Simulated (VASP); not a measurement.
# Settings for CH₃Cl: anharmonic free energy of a molecule in internal coordinates

CH₃Cl, molecule in box, 5 atoms in the cell. PBE, thermodynamic integration from a harmonic reference in internal coordinates; PAW potentials C, Cl, H (PBE set). VASP 6.6.1.

Wanted: anharmonic free energy within 3 meV a molecule.

Temperature (K): 300; Force field (from an earlier run): trained on the fly.

POSCAR:
```
H3CCl
   1.00000000000000
     8.5000000000000000    0.0000000000000000    0.0000000000000000
     0.0000000000000000    8.0000000000000000    0.0000000000000000
     0.0000000000000000    0.0000000000000000    8.0000000000000000
  C               Cl              H
     1     1     3
Direct
     0.4560597229859670    0.4893825766828225    0.5017575467866405
     0.5822907402685616    0.3654456576017006    0.3735448456998346
     0.4617115900485776    0.4417293656782088    0.6299583666300331
     0.3358589412061753    0.4799220907303425    0.4534417268609006
     0.4965966454907249    0.6192265593069215    0.4971725140225920
```

The series start from Coupling points: 3; Time per coupling point (ps): 10. Each series keeps the choices made before it, and each single choice may use up half of a tolerance.

## Coupling points

| Coupling points | Anharmonic free energy (meV a molecule) | Time (s) |
|---|---|---|
| 1 | 3.3 | 11 |
| 3 | 2.7 | 33 |
| 5 | 3.2 | 58 |
| 8 (reference) | 3.1 | 93 |

Chosen: 1, the loosest value from which every tighter one stays within half of the tolerance.

## Time per coupling point (ps)

| Time per coupling point (ps) | Anharmonic free energy (meV a molecule) |
|---|---|
| 1 | 5.2 |
| 3 | 4.1 |
| 10 | 3.3 |
| 40 | 3.3 |
| 150 (reference) | 3.1 |

Chosen: 3.

## All choices together

| Input | Anharmonic free energy (meV a molecule) | Time (s) |
|---|---|---|
| chosen settings | 4.1 | 4.1 |
| reference settings throughout | 2.9 | 1295 |

The tolerance is met.

## The input

INCAR:
```
ANDERSEN_PROB= 0.014        
ENCUT    = 400            # plane-wave cutoff, eV
IBRION   = 0              # ionic algorithm
ISIF     = 2              # what is computed and relaxed
ISMEAR   = 0              # smearing method
ISYM     = 0            
LCHARG   = F              # write CHGCAR
LWAVE    = F              # write WAVECAR
MDALGO   = 1            
ML_LMLFF = T            
ML_MODE  = run          
ML_OUTBLOCK= 10           
NSW      = 4290           # ionic steps
NWRITE   = 0            
POTIM    = 0.7            # step
PREC     = Normal         # precision mode
RANDOM_SEED= 376869 0 0   
SIGMA    = 0.05           # smearing width, eV
TEBEG    = 300          
TILAMBDA = 0.5           
```

KPOINTS:
```
k-points
0
Gamma
  1 1 1
```

ICONST:
```
R 1 4 3
R 1 5 3
R 1 3 3
R 1 2 3
A 4 1 5 3
A 4 1 3 3
A 4 1 2 3
A 5 1 3 3
A 5 1 2 3
A 3 1 2 3
```

Commands:
```
cat potpaw_PBE.64/C/POTCAR potpaw_PBE.64/Cl/POTCAR potpaw_PBE.64/H/POTCAR > POTCAR
cp ../ML_FF ML_FF
cp ../HESSEMAT HESSEMAT
cp ../POSCAR.min POSCAR
mpirun -np 4 vasp_gam > vasp.out
```

Limits: ML_FF is the force field of an earlier training run on this subject; POSCAR.min is its relaxed minimum; HESSEMAT holds the Hessian at that minimum; the nuclei move classically; forces come from a force field fitted to DFT on this subject alone; the box is small, so the result also holds how the molecule's energy changes with its orientation towards its periodic images, which isn't anharmonicity.

The chosen input took VASP 6.6.1 4.1 s on 4 cores (Intel Xeon Platinum 8488C (Sapphire Rapids)), a shared host.
